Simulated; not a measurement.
**Elastic constants of NaCu: input and output**

These are results of an electronic-structure code, DFT PBE, scalar-relativistic, plane waves, PAW, not measurements.

It can be run as:
```bash
dft run input.yaml --threads 1 --pin off --backend cpu --events-out ev --progress --plain --runs-dir out  # memory cap (--max-ram) not shown
```

Input (bare energies are in eV):
```yaml
crystal:
  lattice:
    - [2.4734493116, -1.4328296707, -0.0102575583]
    - [2.4734493116, 1.4328296707, -0.0102575583]
    - [-1.6077290512, 0.0, 4.9995311792]
  atoms:
    - { symbol: Na, position: [0.0, 0.0, 0.0] }
    - { symbol: Cu, position: [0.5, 0.5, 0.5] }
basis:
  ecutwfc: 420
kpoints:
  mp_grid: { grid: [18, 18, 8] }
hamiltonian:
  xc: pbe
scf:
  occupations: { method: fermi_dirac, width: 0.15 }
output:
  forces: true
  stress: true
  eigenvalues: true
elastic:
  mode: relaxed_ion
  amplitude: 0.005
```

From the output:
```
--- Elastic constants: 6 strain directions × 4 members + reference (group order 4) ---
  dense FFT box of the reference and of every strained cell: 20×20×36
  strains applied: 11, 22, 33, 23, 13, 12; error gains: componentwise 1.00 (the most a stress slope's error grows in a printed constant), spectral 1.00 (1 for all six strains in a standard setting)
  C = ∂σ_k/∂η_j (tension-positive GPa; Voigt order 11 22 33 23 13 12):
        49.980     28.661     15.183     -0.000      8.909      0.000
        28.694     49.263     15.744     -0.000     -8.796     -0.000
        15.193     15.722     87.186     -0.000     -0.044      0.000
         0.000      0.000      0.000     10.774      0.000     -8.867
         8.906     -8.792     -0.047      0.000     10.140     -0.000
         0.000     -0.000      0.000     -8.871     -0.000     10.444
  reference stress σ⁰ (GPa):      0.000     -0.005     -0.001     -0.000     -0.003      0.000
  C* (energy form; C + prestress term) asymmetry max|C*_kj − C*_jk| = 2.799e-2 GPa — a small one proves nothing (zero by symmetry where the batch's group is 432, −43m or m−3m); a large one is finite-difference/SCF noise where every solve ...
  moduli (Voigt/Reuss/Hill, GPa): K = 33.96/33.27/33.61   G = 14.73/3.57/9.15   E = 25.17   ν = 0.375
  mechanically stable: yes (min eigenvalue of sym C = 1.74 GPa)
  strain η (Voigt 11):  stress-route row diagonal C_11 = 49.98 GPa, energy-path curvature d²(F+E_count+ΔE)/dδ²/Ω₀ = 50.00 GPa
    cells at ±δ against ±2δ: C11 49.99 and 50.02 GPa, apart by 0.06 % of the column's largest entry
         δ    σ_11 (GPa) F (eV) n_scf n_hpsi n_pw
    -1.000e-2      -0.5191       -8110.8393143      12  288501    703   relax 0 steps, max|allowed force component| 0.00e0 eV/Å
    -5.000e-3      -0.2545       -8110.8397409       6  243497    705   relax 0 steps, max|allowed force component| 1.58e-30 eV/Å
     5.000e-3       0.2454       -8110.8397448       8  250341    712   relax 0 steps, max|allowed force component| 0.00e0 eV/Å
     1.000e-2       0.4813       -8110.8393422      10  253061    720   relax 0 steps, max|allowed force component| 1.23e-32 eV/Å
  strain η (Voigt 22):  stress-route row diagonal C_22 = 49.26 GPa, energy-path curvature d²(F+E_count+ΔE)/dδ²/Ω₀ = 49.44 GPa
    cells at ±δ against ±2δ: C12 28.67 and 28.69 GPa, apart by 0.05 % of the column's largest entry
         δ    σ_22 (GPa) F (eV) n_scf n_hpsi n_pw
    -1.000e-2      -0.5207       -8110.8393096      12  288570    703   relax 0 steps, max|allowed force component| 5.03e-29 eV/Å
    -5.000e-3      -0.2568       -8110.8397375       6  220099    707   relax 0 steps, max|allowed force component| 6.45e-29 eV/Å
     5.000e-3       0.2359       -8110.8397515       8  272836    714   relax 0 steps, max|allowed force component| 9.78e-29 eV/Å
     1.000e-2       0.4648       -8110.8393631      11  258651    718   relax 0 steps, max|allowed force component| 9.78e-29 eV/Å
  strain η (Voigt 33):  stress-route row diagonal C_33 = 87.19 GPa, energy-path curvature d²(F+E_count+ΔE)/dδ²/Ω₀ = 87.22 GPa
    cells at ±δ against ±2δ: C33 87.19 and 87.19 GPa, apart by 0.01 % of the column's largest entry
         δ    σ_33 (GPa) F (eV) n_scf n_hpsi n_pw
    -1.000e-2      -0.8982       -8110.8388964      12  304569    700   relax 0 steps, max|allowed force component| 2.60e-29 eV/Å
    -5.000e-3      -0.4434       -8110.8396354       8  249996    708   relax 0 steps, max|allowed force component| 1.01e-28 eV/Å
     5.000e-3       0.4284       -8110.8396439       8  250788    713   relax 0 steps, max|allowed force component| 0.00e0 eV/Å
     1.000e-2       0.8457       -8110.8389381      10  250271    720   relax 0 steps, max|allowed force component| 1.04e-28 eV/Å
  strain η (Voigt 23):  stress-route row diagonal C_44 = 10.77 GPa, energy-path curvature d²(F+E_count+ΔE)/dδ²/Ω₀ = 10.83 GPa
    cells at ±δ against ±2δ: C64 -8.87 and -8.86 GPa, apart by 0.07 % of the column's largest entry
         δ    σ_23 (GPa) F (eV) n_scf n_hpsi n_pw
    -1.000e-2      -0.1077       -8110.8397607      10  496817    712   relax 0 steps, max|allowed force component| 0.00e0 eV/Å
    -5.000e-3      -0.0539       -8110.8398506       8  506587    710   relax 0 steps, max|allowed force component| 0.00e0 eV/Å
     5.000e-3       0.0539       -8110.8398506       8  493092    710   relax 0 steps, max|allowed force component| 0.00e0 eV/Å
     1.000e-2       0.1077       -8110.8397607       8  424100    712   relax 0 steps, max|allowed force component| 0.00e0 eV/Å
  strain η (Voigt 13):  stress-route row diagonal C_55 = 10.14 GPa, energy-path curvature d²(F+E_count+ΔE)/dδ²/Ω₀ = 10.24 GPa
    cells at ±δ against ±2δ: C35 -0.05 and -0.06 GPa, apart by 0.12 % of the column's largest entry
         δ    σ_13 (GPa) F (eV) n_scf n_hpsi n_pw
    -1.000e-2      -0.1064       -8110.8397598      10  262054    710   relax 0 steps, max|allowed force component| 0.00e0 eV/Å
    -5.000e-3      -0.0539       -8110.8398492       6  229174    710   relax 0 steps, max|allowed force component| 0.00e0 eV/Å
     5.000e-3       0.0475       -8110.8398556       8  239565    711   relax 0 steps, max|allowed force component| 0.00e0 eV/Å
     1.000e-2       0.0965       -8110.8397744       9  227512    709   relax 0 steps, max|allowed force component| 1.01e-28 eV/Å
  strain η (Voigt 12):  stress-route row diagonal C_66 = 10.44 GPa, energy-path curvature d²(F+E_count+ΔE)/dδ²/Ω₀ = 10.49 GPa
    cells at ±δ against ±2δ: C66 10.44 and 10.44 GPa, apart by 0.06 % of the column's largest entry
         δ    σ_12 (GPa) F (eV) n_scf n_hpsi n_pw
    -1.000e-2      -0.1044       -8110.8397656      10  487816    709   relax 0 steps, max|allowed force component| 0.00e0 eV/Å
    -5.000e-3      -0.0522       -8110.8398519       7  435532    711   relax 0 steps, max|allowed force component| 0.00e0 eV/Å
     5.000e-3       0.0522       -8110.8398519       7  422052    711   relax 0 steps, max|allowed force component| 0.00e0 eV/Å
     1.000e-2       0.1044       -8110.8397656      10  461482    709   relax 0 steps, max|allowed force component| 0.00e0 eV/Å
```

The cell was built by swapping an element in a database structure (itself possibly hypothetical) and relaxing; it need not be the stable form of this composition. In a metal, frequencies and elastic constants depend on the k mesh and the smearing, soft modes and shear constants most.

The least eigenvalue is 1.7 GPa; in a metal on this mesh the verdict on stability isn't firm within about 20 GPa or a tenth of the bulk modulus.

Timing: the PBE elastic-constant run behind this (2 atoms in its input) took 14 min on one thread (processor not recorded). The program was a development build.
